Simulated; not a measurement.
## P₂O₅: pressure against volume per atom

Equation of state of a cubic crystal from periodic Kohn-Sham density functional theory without spin; pressure corrected for the finite basis. The results are calculated, by a development build.

Cell of the first row (space group Pn-3m, No. 224):
```
P2O5
1.0
      4.9693     0.0000     0.0000
      0.0000     4.9693     0.0000
      0.0000     0.0000     4.9693
P O
4 10
Direct
  0.00000 0.00000 0.00000
  0.50000 0.50000 0.00000
  0.50000 0.00000 0.50000
  0.00000 0.50000 0.50000
  0.50000 0.00000 0.00000
  0.00000 0.50000 0.00000
  0.00000 0.00000 0.50000
  0.50000 0.50000 0.50000
  0.75000 0.75000 0.25000
  0.75000 0.25000 0.75000
  0.25000 0.75000 0.75000
  0.75000 0.25000 0.25000
  0.25000 0.75000 0.25000
  0.25000 0.25000 0.75000
```

Settings of every row: formula P2O5; structure type cubic X2O5; functional PBE; spin treatment none; k mesh 8x8x8; occupation method fermi-dirac; occupation width 0.061225619 eV; wave cutoff 700 eV; datasets hard PAW; density cutoff ratio 4.

Limits: a cubic model structure, not a phase known at ambient conditions; modest k-mesh, values are not fully converged in k.

```csv
row,volume per atom (Å³),pressure (GPa),energy above lowest point (meV/atom)
1,8.765,9.829,16.1
2,8.951,6.18,6.82
3,9.138,2.879,1.58
4,9.325,?,?
5,9.511,-2.817,1.73
6,9.697,-5.27,6.46
7,9.884,-7.492,13.91
```

Question: what pressure should row 4 give?

Worked fit of pressure. Take u = (V_r/V)^(2/3) − 1 with V_r = 9.3245 Å³ an atom, which is twice the finite (Eulerian) strain; such expansions in the strain, on which the Birch-Murnaghan equation of state is built, carry the rest volume and the bulk modulus. The shown rows have u = 0.04212, 0.02763, 0.01356, -0.01312, -0.02578, -0.0381. Least squares give pressure = −0.1139 + 213.646 × u + 527.83 × u² GPa; a straight line predicts inner rows, each left out in turn, worse (root mean square 0.31 against 0.012 GPa). The rows lie off it by 0.008, -0.012, -0.001, 0.009, 0.001, -0.004 (root mean square 0.0072 GPa). The pressure vanishes at u = 0.0005, or V = 9.317 Å³ an atom, and there the bulk modulus at fixed shape and fractions is B = −V dP/dV = (2/3)(1 + u) dP/du = 143 GPa. The withheld row has u = -4e-05, so the fit gives −0.1139 + 213.646 × (-4e-05) + 527.83 × (-4e-05)² = -0.122 GPa.

The calculation gave -0.11 GPa. The fit lies 0.012 GPa (11 % of the value, 0.069 % of the column's range) below it; its largest miss of a shown row is 0.012 GPa.

The other values of row 4: energy above lowest point 0 meV/atom.
